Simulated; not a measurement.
# Na3Ru: rattling a relaxed structure

The calculation used DFT PBE, scalar-relativistic, plane waves, PAW. Cutoff 420 eV; k points 10×10×10 on the computed 4-atom cell (Γ-centred); Gaussian smearing, width 0.10 eV; no spin polarisation.

The cell below (4 atoms, Pm-3m (No. 221)) is relaxed within its symmetry. It is a trial structure, and others of Na3Ru can lie lower.

```xyz
4
Lattice="4.4876 0.0000 0.0000 0.0000 4.4876 0.0000 0.0000 0.0000 4.4876" Properties=species:S:1:pos:R:3 pbc="T T T"
Na    0.0000    2.2438    2.2438
Na    2.2438    0.0000    2.2438
Na    2.2438    2.2438    0.0000
Ru    0.0000    0.0000    0.0000
```

For the test a repeat of it with 8 atoms was strained at random by about 1.5 %, the atoms were moved at random (σ = 0.15 Å), and all was relaxed without symmetry on a coarse k mesh with 0.1 eV smearing.

For metals, differences of a few meV/atom aren't resolved.

Question: What happens?

Answer: It returns to Pm-3m (No. 221), within 1 meV/atom of the start's energy. So it is a local minimum, stable against the distortions that fit this cell and this draw; softer or longer ones aren't excluded.

Cost: 3 runs of about 6.5 core-minutes in all, on Arm Neoverse V1 (shared hosts).